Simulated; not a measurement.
Theory: DFT PBE, scalar-relativistic, plane waves, PAW. All cells share a 420 eV cutoff and Γ-centred k meshes spaced at most about 0.3 Å⁻¹ (about 0.25 or finer for metals, 2π included). No spin polarisation in the final relaxations.

These are static total energies at zero pressure. All come from trial cells, and lower structures may exist.

Question: Order these relaxed structures of InSbO by energy, lowest first, with the energy over the lowest of them.
A.

```cif
data_structure
_symmetry_space_group_name_H-M 'P4/mmm'
_symmetry_Int_Tables_number 123
_cell_length_a 3.5136
_cell_length_b 3.5136
_cell_length_c 4.9346
_cell_angle_alpha 90.000
_cell_angle_beta 90.000
_cell_angle_gamma 90.000
_cell_volume 60.92
loop_
_atom_site_label
_atom_site_type_symbol
_atom_site_symmetry_multiplicity
_atom_site_Wyckoff_symbol
_atom_site_fract_x
_atom_site_fract_y
_atom_site_fract_z
_atom_site_occupancy
In1 In 1 a 0.00000 0.00000 0.00000 1
Sb1 Sb 1 d 0.50000 0.50000 0.50000 1
O1 O 1 c 0.50000 0.50000 0.00000 1
```

B.

```cif
data_structure
_symmetry_space_group_name_H-M 'P-6m2'
_symmetry_Int_Tables_number 187
_cell_length_a 3.8815
_cell_length_b 3.8815
_cell_length_c 5.3571
_cell_angle_alpha 90.000
_cell_angle_beta 90.000
_cell_angle_gamma 120.000
_cell_volume 69.90
loop_
_atom_site_label
_atom_site_type_symbol
_atom_site_symmetry_multiplicity
_atom_site_Wyckoff_symbol
_atom_site_fract_x
_atom_site_fract_y
_atom_site_fract_z
_atom_site_occupancy
In1 In 1 a 0.00000 0.00000 0.00000 1
Sb1 Sb 1 d 0.33333 0.66667 0.50000 1
O1 O 1 f 0.66667 0.33333 0.50000 1
```

C.

```cif
data_structure
_symmetry_space_group_name_H-M 'P4/mmm'
_symmetry_Int_Tables_number 123
_cell_length_a 4.3826
_cell_length_b 4.3826
_cell_length_c 3.9856
_cell_angle_alpha 90.000
_cell_angle_beta 90.000
_cell_angle_gamma 90.000
_cell_volume 76.55
loop_
_atom_site_label
_atom_site_type_symbol
_atom_site_symmetry_multiplicity
_atom_site_Wyckoff_symbol
_atom_site_fract_x
_atom_site_fract_y
_atom_site_fract_z
_atom_site_occupancy
In1 In 1 a 0.00000 0.00000 0.00000 1
Sb1 Sb 1 c 0.50000 0.50000 0.00000 1
O1 O 1 b 0.00000 0.00000 0.50000 1
```

D.

```cif
data_structure
_symmetry_space_group_name_H-M 'P4/nmm:1'
_symmetry_Int_Tables_number 129
_cell_length_a 4.0062
_cell_length_b 4.0062
_cell_length_c 7.9656
_cell_angle_alpha 90.000
_cell_angle_beta 90.000
_cell_angle_gamma 90.000
_cell_volume 127.84
loop_
_atom_site_label
_atom_site_type_symbol
_atom_site_symmetry_multiplicity
_atom_site_Wyckoff_symbol
_atom_site_fract_x
_atom_site_fract_y
_atom_site_fract_z
_atom_site_occupancy
In1 In 2 c 0.00000 0.50000 0.64635 1
Sb1 Sb 2 a 0.00000 0.00000 0.00000 1
O1 O 2 c 0.00000 0.50000 0.38994 1
```

Answer: A (0 meV/atom), B (100 meV/atom), D (124 meV/atom), C (328 meV/atom). Forms: A P4/mmm; B P-6m2; D P4/nmm; C P4/mmm. D holds Sb–Sb nets (shortest 2.83 Å) (bonds between like non-metal atoms; other contacts aren't counted).

No dispersion correction is applied, so the spacing and binding between layers, chains or molecules are poorly described (P4/nmm), and this can change margins and order among such cells. These runs have no spin–orbit coupling, which can matter for Sb. Cells relaxed within their symmetry can be saddle points. Some types were kept out of the candidates beforehand, so the set may lack a known form.

Run times: 4 of the runs behind this (PBE cell relaxation; inputs of 3 to 6 atoms) took 58 s to 2.5 min of wall time each, on one thread of Intel Xeon Platinum 8488C (Sapphire Rapids). Launch command: `dft run input.yaml --threads 1 --pin off --max-ram 2560MiB --backend cpu --events-out ev --progress --plain --runs-dir out`. The hosts were shared, so the times are rough. The program was a development build.
